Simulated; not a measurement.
TiSeTe (Janus 2H monolayer), relaxed with r2SCAN. In-plane lattice: a = 3.632 Å, b = 3.632 Å, γ = 120.0°; thickness between the outer nuclei 3.34 Å. Ti has 3 Se at 2.56 Å and 3 Te at 2.82 Å; Se has 3 Ti at 2.56 Å; Te has 3 Ti at 2.82 Å.

```yaml
crystal:
  lattice:
    - [3.63204, 0.00000, 0.00000]
    - [-1.81602, 3.14544, 0.00000]
    - [0.00000, 0.00000, 31.28143]
  atoms:
    - { symbol: Ti, position: [0.33333, 0.66667, 0.29219] }
    - { symbol: Se, position: [0.66667, 0.33333, 0.33889] }
    - { symbol: Te, position: [0.66667, 0.33333, 0.23205] }
```
Periodic in the plane only; c spans the vacuum.

The questions ask for values computed with an electronic-structure code on this geometry. Simulation only: non-magnetic, and no claim that this is the phase found in nature.

Given (12×12×1 mesh): PBE gives an indirect gap of 0.24 eV, from Γ to Γ–M (0.83 of the way from Γ); the least direct gap is 0.65 eV at Γ–M (0.83 of the way from Γ).

**Question.** Estimate the gap with LDA on 12×12×1.

**Answer.** LDA gives an indirect gap of 0.17 eV, from Γ to Γ–M (0.83 of the way from Γ); the least direct gap is 0.58 eV at Γ–M (0.84 of the way from Γ). The gap differs by -0.07 eV from PBE's.

**Question.** What does PBE+SOC give for the gap (12×12×1 mesh)?

**Answer.** With PBE+SOC the valence top lies at Γ and the conduction bottom at Γ–M (0.83 of the way from Γ), 0.14 eV higher; the smallest vertical gap, at Γ–M (0.84 of the way from Γ), is 0.58 eV. The gap differs by -0.10 eV from PBE's.

**Question.** Estimate the gap with HSE06+SOC on 6×6×1.

**Answer.** The HSE06+SOC gap is indirect, 0.84 eV (Γ to M), below the direct gap of 1.34 eV at Γ–M (0.84 of the way from Γ). Spin-orbit coupling itself accounts for -0.10 eV. The gap differs by +0.60 eV from PBE's.

**Question.** What does Hartree-Fock give for the gap (6×6×1 mesh)?

**Answer.** With Hartree-Fock the valence top lies at Γ and the conduction bottom at M, 6.26 eV higher; the smallest vertical gap, at M, is 7.27 eV. The gap differs by +6.02 eV from PBE's.

**Question.** Order these levels by the gap that they give, smallest first.
A. PBE0
B. r2SCAN0
C. HSE06
D. LDA
E. Hartree-Fock
F. PBE
G. r2SCAN

**Answer.** D (0.17 eV), F (0.24 eV), G (0.49 eV), C (0.94 eV), A (1.63 eV), B (1.82 eV), E (6.26 eV).

**Question.** Roughly how does the cost of the PBE0 run (6×6×1) compare with r2SCAN's (12×12×1)?

**Answer.** About 16 times as much (5 core-minutes against 18 core-seconds, on 4 threads of AMD EPYC 9R45 96-Core Processor (Zen 5), on a shared host).

**Question.** Going by these computed values, what does each step up buy?

**Answer.** r2SCAN covers 36 % of the step from PBE to HSE06, while HSE06 needs about 16 times r2SCAN's cost (on a coarser mesh). Spin-orbit coupling moves the least or the direct gap by up to 0.10 eV, so it is at the margin where a tenth of an eV counts. Among these functionals the gap stays indirect.

Only the levels marked +SOC include spin-orbit coupling.

Where an edge lies off the special points, it is a point of the mesh or the k point where a search put PBE's edge or least direct gap, reused for the other functionals, whose own edges may lie a little apart; PBE's own value is read along its path and can be a few hundredths of an eV high.

The meshes of the hybrids are coarse, so their gaps aren't converged to the digits shown.
